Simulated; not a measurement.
The calculation used DFT PBE, scalar-relativistic, plane waves, PAW. Settings: cutoff 420 eV, Γ-centred meshes spaced at most about 0.3 Å⁻¹, and about 0.25 Å⁻¹ or finer for metals (2π included), Gaussian smearing. No spin polarisation.

All energies are static (0 K, no zero-point motion).

Question: Order these relaxed structures of Ga3W by energy, lowest first, with the energy over the lowest of them.
A.

```
Ga W
1.0
     2.65743    0.00000    0.00000
     0.00000    2.65743    0.00000
     0.00000    0.00000   10.76620
Ga W
3 1
Direct
  0.00000 0.00000 0.24669
  0.00000 0.00000 0.50000
  0.00000 0.00000 0.75331
  0.00000 0.00000 0.00000
```

B.

```
Ga W
1.0
     0.00000    3.20417    3.20417
     3.20417    0.00000    3.20417
     3.20417    3.20417    0.00000
Ga W
3 1
Direct
  0.25000 0.25000 0.25000
  0.75000 0.75000 0.75000
  0.50000 0.50000 0.50000
  0.00000 0.00000 0.00000
```

Answer: A (0 meV/atom), B (81 meV/atom). Forms: A P4/mmm; B BiF3 (D0_3) type, Fm-3m. Counting all near atoms (those within 1.25 times the shortest distance at each site; a plus sign parts nearer from farther groups): A has Ga 6, W 6; B has Ga 8+6, W 8+6. Both come from invented guesses. The lowest form computed isn't among them: it has space group P2_1/m (No. 11), 16.8 Å³/atom and lies 0.34 eV/atom below the best shown. Even the lowest of the cells shown lies +0.52 eV/atom against the elements.

Spin–orbit coupling, which can matter for W, is left out. Cells relaxed within their symmetry can be saddle points. Some types were kept out of the candidates beforehand, so the set may lack a known form.
